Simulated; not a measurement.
**Ga3SbAs2 and its competing phases**

Level of theory: DFT PBE, scalar-relativistic, plane waves, PAW. Settings: cutoff 420 eV, Γ-centred meshes spaced at most about 0.3 Å⁻¹, and about 0.25 Å⁻¹ or finer for metals (2π included), Gaussian smearing. No spin polarisation.

Formation energies are uncorrected and refer to the elements' standard structures at the same level.

These are static total energies at zero pressure. The k mesh leaves some 4 meV/atom of noise in the energy of each metallic cell. These runs have no spin–orbit coupling, which can matter for Sb. The reference form of As is held partly by dispersion forces, which this level lacks.

The competitors are the elements and 8 reference phases of this chemical system (from databases or known types: Ga2SbAs, Ga3As, Ga3Sb, GaAs, GaSb, GaSb3, GaSbAs2, SbAs), relaxed at the same level; other known phases may be missing.

The candidate was reached from: Sb and As ordered on zinc blende sites.

Space group P3m1 (No. 156). a = 4.178 Å, b = 4.178 Å, c = 10.239 Å, α = 90.00°, β = 90.00°, γ = 120.00°
```
atom  site  symmetry       x       y       z
  Ga    1a       3m. 0.0000  0.0000  0.0137
  Ga    1c       3m. 0.6667  0.3333  0.3330
  Ga    1b       3m. 0.3333  0.6667  0.6541
  Sb    1b       3m. 0.3333  0.6667  0.9162
  As    1a       3m. 0.0000  0.0000  0.2561
  As    1c       3m. 0.6667  0.3333  0.5768
```

Problem. Into what would it decompose?

Solution. Its formation energy is -0.260 eV/atom. The lowest competing mixture at this composition is this:

| phase | space group | source | share of atoms | ΔE_f (eV/atom) |
| --- | --- | --- | --- | --- |
| GaAs | F-43m (No. 216) | COD | 0.6667 | -0.352 |
| GaSb | F-43m (No. 216) | COD | 0.3333 | -0.166 |

The mixture lies at -0.290 eV/atom, and the candidate lies 30 meV/atom above it (31 meV/atom from unrounded values). The candidate matches no cell in the subsets of the Crystallography Open Database and the Materials Project at hand. That margin is within the range where metastable phases are often made. Whether it is a true minimum wasn't tested by phonons.
